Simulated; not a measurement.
LiSnAs: settings compared

Launch command:

```bash
dft run input.yaml --threads 1 --pin off --max-ram 2560MiB --backend cpu --events-out ev --progress --plain --runs-dir out
```

input.yaml:

```yaml
crystal:
  lattice:
    - [0.00667809, 3.14879151, 3.20172582]
    - [3.17712907, 0.01231197, 3.19609194]
    - [3.17739692, 3.14342648, 0.01204412]
  atoms:
    - { symbol: Sn, position: [0.935418, 0.957896, 0.078744] }
    - { symbol: As, position: [0.784383, 0.764271, 0.736706] }
    - { symbol: Li, position: [0.423871, 0.432699, 0.619242] }
kpoints:
  mp_grid: { grid: [5, 5, 5], shift: [0.5, 0.5, 0.5] }
magnetization:
  spin_polarized: false
scf:
  occupations: { method: fermi_dirac }
hamiltonian:
  pseudopotentials: { kind: paw }
  xc: pbe
basis:
  ecutwfc: 420
output:
  forces: true
  stress: true
  eigenvalues: true
```

Origin of the cell: a known structure type with other elements, at an estimated volume, so it need not be a known compound.

The smearing width isn't typed, so it takes its default of 0.1 eV.

Output of this run (shortened):

```
Pseudopotentials: kind: paw
Pseudopotential: Sn, paw, valence charge 14, recommended cutoff 420 eV (normal), Sn.paw
Pseudopotential: As, paw, valence charge 15, recommended cutoff 420 eV (normal), As.paw
Pseudopotential: Li, paw, valence charge 3, recommended cutoff 420 eV (normal), Li.paw
Functional definition: PBE
  exchange = pbe_x(kappa = kappa, mu = beta*pi^2/3)
  correlation = pbe_c(beta = beta)
Crystal: 3 atoms, lattice volume = 63.640 Å³
Basis set: ecut = 420 eV, 1243 PW (Γ), exchange–correlation on 64×64×60 points (8 copies of the dense FFT grid, shifted against one another)
Bands: 20, of which v1, the nominal top of the filled ones, is band 16 counted from 1 (15 counted from 0)
Symmetry: 1 space group operations
Space group: P1 (ITA 1), of the structure as read, at distance tolerance 4.0e-5 Å
[… 7 lines left out …]
Initial density: superposition of atomic densities (neutral atoms: chi_scale 0, normalization atom), corrected by the library's trained network
Functional: x = pbe(κ = 0.804, μ = 0.219515), c = pbe(β = 0.066725)
SCF iter   1: F=—  HF=-11084.750266 eV  Δρ=3.13e-3  dr2=9.41e-3
SCF iter   2: F=—  HF=-11084.748060 eV  Δρ=2.00e-3  dr2=4.05e-3
SCF iter   3: F=—  HF=-11084.747513 eV  Δρ=7.30e-4  dr2=3.98e-4
SCF iter   4: F=—  HF=-11084.747340 eV  Δρ=3.42e-4  dr2=8.21e-5
SCF iter   5: F=—  HF=-11084.747330 eV  Δρ=1.10e-4  dr2=1.39e-5
SCF iter   6: F=—  HF=-11084.747328 eV  Δρ=6.97e-5  dr2=3.13e-6
SCF iter   7: F=—  HF=-11084.747327 eV  Δρ=1.51e-5  dr2=2.28e-7
SCF iter   8: F=-11084.747327 eV  HF=-11084.747327 eV  Δρ=5.32e-6  dr2=2.26e-8
SCF 1 converged in 8 iterations: F = -11084.747327 eV  dr2 = 2.26e-8
SCF converged after 8 iterations
Free energy (F): -11084.747327 eV
Harris-Foulkes:  -11084.747327 eV  (|F-HF|=1.68e-9)
Internal energy: -11084.720795 eV  (E = F + TS)
E sigma→0 (E₀):  -11084.734061 eV
Entropy (-TS):   -0.026532 eV (-8.844 meV/atom)
Fermi energy:    8.984730 eV
--- Per-component energies (eV) ---
  E_band       = -439.470248
  E_kinetic    = 316.648323
  E_local      = -3150.913169  (includes V_loc(G=0)·N_el)
  E_nonlocal   = -736.428254
  E_hartree    = 1728.183727
  E_xc         = -475.353774
  E_vxc        = -192.696731  (∫ρ·V_xc dr)
  E_paw        = -5990.505067  (= ΣΔE_a)
  E_vpaw       = -132.442893  (= ΣTr[D̂ρ^β])
  E_aug_tail   = 0.000016  (compensation charges beyond the density's cutoff)
  E_ewald      = -2776.352599
  E_smearing   = -0.026532  (= −TS)
  Σ components = -11084.747327   (vs F -11084.747327, Δ=0.00e0)
--- Forces (eV/Å), atoms counted from 1 ---
  atom   1  Sn    -0.769600    -0.816903     1.550757
  atom   2  As     0.933343     0.612267    -2.043255
  atom   3  Li    -0.163747     0.204649     0.492532
  max |Σ_I F_I| component: 3.40e-5 eV/Å
--- Stress (GPa, compression-positive) ---
       15.388717       8.531586      -0.393051
        8.531585      15.321736      -0.605624
       -0.393051      -0.605625      10.226349
  P = ⅓ Tr σ = 13.6456 GPa (136.456 kbar)
```

The same input was run again with these changes:

1. `magnetization` { spin_polarized: false } → { spin_polarized: true } (starts: small); typed moments: Sn1 0.2, As2 0.2, Li3 0.2
2. `basis.ecutwfc` 420 → "700 eV"; `hamiltonian.xc` pbe → r2scan
3. `scf.occupations.method` fermi_dirac → methfessel_paxton; `scf.occupations.width` default → 0.2; `basis.ecutrho_ratio` default → 4
4. `basis.ecutrho_ratio` default → 4

| run | end | SCF iterations | P (GPa) | max force component (eV/Å) | moment (μB) | ΔE(σ→0) (meV/atom) |
| --- | --- | --- | --- | --- | --- | --- |
| base | converged | 8 | 13.65 | 2.043 | – | 0 |
| 1 | converged | 14 | 13.65 | 2.043 | 0.00 | 0.00 |
| 2 | converged | 8 | 12.86 | 1.925 | – | – |
| 3 | converged | 8 | 13.63 | 2.049 | – | -0.61 |
| 4 | converged | 8 | 13.65 | 2.043 | – | 0.00 |

Energies are compared only where functional, datasets, charge and starting cell are the same.

Caveats of the base run: the k mesh is coarse if the cell is a metal.

Run 1: a starting moment was lost.
Run 3: wide smearing.

The base run ran for 9.3 s of wall time on 1 CPU thread(s) of a shared host, from the program's own first density.
